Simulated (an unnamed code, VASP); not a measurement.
**One calculation of BeC3, two programs**

```
Be C
1.0
     3.09355    0.00000    0.00000
     0.00000    3.09355    0.00000
     0.00000    0.00000    3.09355
Be C
1 3
Direct
  0.00000 0.00000 0.00000
  0.00000 0.50000 0.50000
  0.50000 0.00000 0.50000
  0.50000 0.50000 0.00000
```

Alike in both runs: task relaxation of cell and atoms; functional PBE; k mesh 6 × 6 × 6; occupations gaussian, width 0.1 eV; no spin polarisation.

|  | VASP | unnamed code |
| --- | --- | --- |
| version | VASP 6.6.1 | unnamed code |
| potentials or method | VASP PAW PBE potentials, release 64 (Be, C) | scalar-relativistic, plane waves, PAW |
| plane-wave cutoff (eV) | 600 | 420 |
| valence electrons in the cell | 14 | 14 |

|  | VASP | unnamed code | unnamed code less VASP |
| --- | --- | --- | --- |
| gap on the k mesh at the Fermi level, each at its own relaxed structure (eV) | none | none | - |
| relaxed volume (Å³/atom) | 6.67 | 6.69 | +0.020 |
| relaxed cell length with the largest relative difference (Å) | 2.988 | 2.991 | +0.0029 |
| energy change over the relaxation (meV/atom) | -38 | -37 | +0.2 |

A gap of «none» marks a metal or a gap that the smearing closes.

Time and hardware:

- unnamed code: 5.1 s of wall time on 1 thread of an Arm Neoverse V1, started by `dft run input.yaml --threads 1 --pin off --max-ram 2560MiB --backend cpu --events-out ev --progress --plain --runs-dir out`.

Each run was timed once on a shared host, so it is rough. The unnamed code's time covers its whole relaxation, of 7 steps. The unnamed code was a development build.
